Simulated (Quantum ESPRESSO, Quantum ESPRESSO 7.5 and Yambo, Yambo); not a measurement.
# Excitons of MgO (Periclase) on ever denser meshes

How far does the k mesh set the exciton binding of MgO (Periclase)?

Main program and level: Quantum ESPRESSO 7.5 and Yambo 5.3.0; PBE and many-body steps on it, plane waves.

The database entry behind the starting cell differs from later determinations by our own check (about 0.1 % long), so it need not match the best structure at ambient conditions.

**1. Starting point**

Symmetry: Fm-3m, No. 225, cubic system. The conventional cell has a = 4.217 Å, b = 4.217 Å, c = 4.217 Å, α = 90.00°, β = 90.00°, γ = 90.00°. Nearest to Mg lie 6 O at 2.11 Å. Nearest to O lie 6 Mg at 2.11 Å. Farther neighbours and most contacts between anions are not listed.

As a file:

```cif
data_structure
_symmetry_space_group_name_H-M 'Fm-3m'
_symmetry_Int_Tables_number 225
_cell_length_a 4.2170
_cell_length_b 4.2170
_cell_length_c 4.2170
_cell_angle_alpha 90.000
_cell_angle_beta 90.000
_cell_angle_gamma 90.000
_cell_volume 74.99
loop_
_atom_site_label
_atom_site_type_symbol
_atom_site_symmetry_multiplicity
_atom_site_Wyckoff_symbol
_atom_site_fract_x
_atom_site_fract_y
_atom_site_fract_z
_atom_site_occupancy
Mg1 Mg 4 a 0.00000 0.00000 0.00000 1
O1 O 4 b 0.50000 0.00000 0.00000 1
```

The cell and positions come from the Crystallography Open Database and are kept as given unless a step says otherwise.

**2. Empty states on the mesh, 4×4×4 mesh, 50 bands**

This step: Quantum ESPRESSO 7.5; DFT, PBE, plane waves, norm-conserving pseudopotentials.

The sums over transitions need many empty states on a uniform mesh; this step solves for them.

Input file pw.in:

```
&control
  calculation = 'nscf'
  prefix = 'x'
  outdir = 'o'
  pseudo_dir = 'pseudo'
/
&system
  ibrav = 0
  nat = 2
  ntyp = 2
  ecutwfc = 76.0
  nbnd = 50
  force_symmorphic = .true.
/
&electrons
  conv_thr = 1e-9
  electron_maxstep = 80
  diago_full_acc = .true.
  diago_thr_init = 5e-6
/
ATOMIC_SPECIES
  Mg 24.305 Mg.upf
  O 15.999 O.upf
CELL_PARAMETERS angstrom
  -0.0000000000 2.1085000000 2.1085000000
  2.1085000000 0.0000000000 2.1085000000
  2.1085000000 2.1085000000 0.0000000000
ATOMIC_POSITIONS crystal
  Mg 0.0000000000 0.0000000000 0.0000000000
  O 0.5000000000 0.5000000000 0.5000000000
K_POINTS automatic
  4 4 4 0 0 0
```

The run is started by

```
$ OMP_NUM_THREADS=1 mpirun -n 4 pw.x -nk 4 -in pw.in > pw.out
```

Output:

```text
Program PWSCF v.7.5 starts

     This program is part of the open-source Quantum ESPRESSO suite
     for quantum simulation of materials; please cite
         "P. Giannozzi et al., J. Phys.:Condens. Matter 21 395502 (2009);
         "P. Giannozzi et al., J. Phys.:Condens. Matter 29 465901 (2017);
         "P. Giannozzi et al., J. Chem. Phys. 152 154105 (2020);
     in publications or presentations arising from this work. More details at

     Atomic positions and unit cell read from directory:
     o/x.save/

     Message from routine setup:
[...]
93.5439  95.2346

          k =-0.3536-0.3536 0.3536 (  1404 PWs)   bands (ev):

[...]
68.6143  70.4235  72.0114  74.8161  75.6489  75.6489  80.5877  80.5877
    86.2756  86.8183  88.3425  88.3425  89.6624  89.6624  90.8570  99.7026
    99.7026  99.8427

          k = 0.3536 0.0000 0.0000 (  1427 PWs)   bands (ev):

     [... further k-points ...]

     highest occupied, lowest unoccupied level (ev):     8.0109   12.7439

     XML data file, pseudopotentials, collected wavefunctions

=------------------------------------------------------------------------------=
   JOB DONE.
=------------------------------------------------------------------------------=
```

Wall time 1.3 s (4 MPI ranks of Arm Neoverse V1, shared host); peak memory 0.05 GiB.

This step gave:

| Item | Value |
| --- | --- |
| gap | 4.733 eV |
| k of the valence top | 0, 0, 0 |
| k of the conduction bottom | 0, 0, 0 |
| least direct gap | 4.733 eV |
| k points computed | 8 |
| lowest point of the top converged band, above the valence top | 85.7357 eV |

On this mesh the gap is 4.733 eV.

The density comes from a self-consistent run that is not shown.

**3. Conversion and set-up**

This step: Yambo 5.3.0; conversion and set-up on PBE, plane waves, norm-conserving pseudopotentials.

The states are converted to the many-body program's format and the q mesh is built.

The run is started by

```
$ (cd o/x.save; p2y > p2y.log; mv SAVE ../..); yambo > setup.log
```

Output:

```text
 Yambo, version 5.3.0

 [02] CORE Variables Setup
 =========================

  [02.01] Unit cells
  ==================

  Cell kind             :  FCC
  Atoms in the cell     :  Mg  O
  number of Mg atoms    :  1
  number of O  atoms    :  1

  List of atomic masses
  Mass of Mg    :  24.30500
  Mass of O     :  15.99900

  List of atomic coordinates    : [cc]
  Mg1       :  0.000000  0.000000  0.000000  order 1
  O1       :  3.984488  3.984488  3.984488  order 2

  Alat factors          :  3.984488  3.984488  3.984488 [a.u.]
  Direct lattice volume :  126.5166 [a.u.]
[...]
==========================================

 IBZ Q-points                                      :   8
 BZ  Q-points                                      :   64

 K/Q-points units:
 rlu = crystal or reduced units; cc = cartesian coordinates; iku = interal k-units

 Q [1]          [rlu]:  0.000000  0.000000  0.000000
 Q [2]          [rlu]:  0.15368E-17  0.15368E-17  0.25000
 Q [3]          [rlu]: -0.30736E-17 -0.30736E-17 -0.50000
[...]
Q [7]          [rlu]: -0.18936E-16 -0.50000     -0.50000
 Q [8]          [rlu]:  0.250000 -0.500000 -0.250000

  [03.01] X indexes
  =================

   [03.01.01] Sigma indexes
   ========================

 [06] Game Over & Game summary
```

**4. Screening and self-energy, 4×4×4 mesh, 50 bands, screening to 163.3 eV**

Now the one-shot GW correction: screening in the RPA, then the self-energy of the levels asked for.

This step: G0W0 on PBE, plane waves, norm-conserving pseudopotentials.

Input file gw1.in:

```
HF_and_locXC
gw0
dyson
ppa
em1d
rim_cut
RandQpts= 1000000
RandGvec= 1 RL
EXXRLvcs= 76 Ry
VXCRLvcs= 304 Ry
Chimod= "HARTREE"
% BndsRnXp
 1 | 50 |
%
NGsBlkXp= 12 Ry
% LongDrXp
 1 | 1 | 1 |
%
% GbndRnge
 1 | 50 |
%
DysSolver= "n"
ExtendOut
PPAPntXp= 27.21138 eV
% QPkrange
 1 | 1 | 7 | 10 |
%
```

The run is started by

```
$ OMP_NUM_THREADS=1 mpirun -n 4 yambo -F gw1.in -J gw1 -C gw1 > gw1.log
```

Output:

```text
 Yambo, version 5.3.0

 [02] CORE Variables Setup
 =========================

  [... cell, symmetries and grids as in the set-up ...]

  [02.05] Energies & Occupations
  ==============================

  [X] === General ===
  [X] Electronic Temperature                        :  0.000000  0.000000 [eV K]
  [X] Bosonic    Temperature                        :  0.000000  0.000000 [eV K]
  [X] Finite Temperature mode                       : no
  [X] El. density                                   :  0.85343E+24 [cm-3]
[...]
Sx RL components                                 :  1459

   QP @ state[ 1 ] K range                          :  1  1
   QP @ state[ 1 ] b range                          :   7  10
   GF energies kind                                 : Perdew, Burke & Ernzerhof(X)+Perdew, Burke & Ernzerhof(C)
   GF WF`s kind                                     : Perdew, Burke & Ernzerhof(X)+Perdew, Burke & Ernzerhof(C)
   Xs energies kind                                 : Perdew, Burke & Ernzerhof(X)+Perdew, Burke & Ernzerhof(C)
   Xs WF`s kind                                     : Perdew, Burke & Ernzerhof(X)+Perdew, Burke & Ernzerhof(C)

 [11] Game Over & Game summary
```

Numbers from this step:

| Item | Value |
| --- | --- |
| G0W0 gap on the points computed | 6.882 eV |
| starting gap on the mesh | 4.733 eV |
| k of the valence top | 0, 0, 0 |
| k of the conduction bottom | 0, 0, 0 |
| least direct G0W0 gap on the computed points | 6.882 eV |

The gap on the mesh goes from 4.73 eV to 6.88 eV, a correction of +2.15 eV.

The gap opens by 2.149 eV; the next steps shift the empty bands rigidly by 2.149 eV.

**5. Empty states on the mesh, 4×4×4 mesh, 16 bands**

This step: Quantum ESPRESSO 7.5; DFT, PBE, plane waves, norm-conserving pseudopotentials.

Changes to pw.in since step 2:

```diff
@@ -11,3 +11,3 @@
   ecutwfc = 76.0
-  nbnd = 50
+  nbnd = 16
   force_symmorphic = .true.
```

The run is started by

```
$ OMP_NUM_THREADS=1 mpirun -n 4 pw.x -nk 4 -in pw.in > pw.out
```

Output:

```text
[banner, memory and clock lines left out]
Program PWSCF v.7.5 starts

     Atomic positions and unit cell read from directory:
     o/x.save/

     Message from routine setup:
     using ibrav=0 with symmetry is DISCOURAGED, use correct ibrav instead

     G-vector sticks info

     bravais-lattice index     =            0
     lattice parameter (alat)  =       5.6349  a.u.
     unit-cell volume          =     126.5166 (a.u.)^3
     number of atoms/cell      =            2
     number of atomic types    =            2
     number of electrons       =        16.00
[...]
k = 0.1768 0.1768-0.1768 (  1405 PWs)   bands (ev):

   -64.3593 -31.1550 -31.1176 -31.1176  -8.5598   5.3798   7.6807   7.6807
    15.0976  20.6247  24.7407  24.7407  28.2672  28.2672  30.0156  35.9115

          k =-0.3536-0.3536 0.3536 (  1404 PWs)   bands (ev):

   -64.3550 -31.1970 -31.1216 -31.1216  -7.8517   3.4381   7.3770   7.3770
    15.9243  20.5844  24.3335  24.3335  28.9814  30.6692  30.6692  36.5335

          k = 0.3536 0.0000 0.0000 (  1427 PWs)   bands (ev):

     [... further k-points ...]

     highest occupied, lowest unoccupied level (ev):     8.0109   12.7439

     XML data file, pseudopotentials, collected wavefunctions
```

Elapsed: 0.89 s, on 4 MPI ranks; peak memory 0.05 GiB; 3.3 s of CPU time.

This step gave:

| Property | Result |
| --- | --- |
| gap | 4.733 eV |
| k of the valence top | 0, 0, 0 |
| k of the conduction bottom | 0, 0, 0 |
| least direct gap | 4.733 eV |
| k points computed | 8 |
| lowest point of the top converged band, above the valence top | 24.25 eV |

On this mesh the gap is 4.733 eV.

**6. Conversion and set-up**

This step: Yambo 5.3.0; conversion and set-up on PBE, plane waves, norm-conserving pseudopotentials.

The run is started by

```
$ (cd o/x.save; p2y > p2y.log; mv SAVE ../..); yambo > setup.log
```

Output:

```text
 Yambo, version 5.3.0

 [02] CORE Variables Setup
 =========================

  [02.01] Unit cells
  ==================

  Cell kind             :  FCC
  Atoms in the cell     :  Mg  O
  number of Mg atoms    :  1
  number of O  atoms    :  1

  List of atomic masses
  Mass of Mg    :  24.30500
  Mass of O     :  15.99900

  List of atomic coordinates    : [cc]
  Mg1       :  0.000000  0.000000  0.000000  order 1
  O1       :  3.984488  3.984488  3.984488  order 2

  Alat factors          :  3.984488  3.984488  3.984488 [a.u.]
  Direct lattice volume :  126.5166 [a.u.]
[...]
==========================================

 IBZ Q-points                                      :   8
 BZ  Q-points                                      :   64

 K/Q-points units:
 rlu = crystal or reduced units; cc = cartesian coordinates; iku = interal k-units

 Q [1]          [rlu]:  0.000000  0.000000  0.000000
 Q [2]          [rlu]:  0.15368E-17  0.15368E-17  0.25000
 Q [3]          [rlu]: -0.30736E-17 -0.30736E-17 -0.50000
[...]
Q [7]          [rlu]: -0.18936E-16 -0.50000     -0.50000
 Q [8]          [rlu]:  0.250000 -0.500000 -0.250000

  [03.01] X indexes
  =================

   [03.01.01] Sigma indexes
   ========================

 [06] Game Over & Game summary
```

(Part 1 of 4 ends here.)

[Paths, hosts, dates, memory and timing lines, banners, echoed tables and standing remarks are left out of the program output.]

[Logs are printed without paths, hosts, clocks, repeated set-up lines and the standing remarks that a program may print on its own settings, such as how far it seeks lower states.]

[Runs of the session that timed out or met a known fault of the program may be left out.]

[Hosts, paths, dates, database ids (printed as entryN), source tags and the programs' standing remarks are cut or masked in the printed files.]
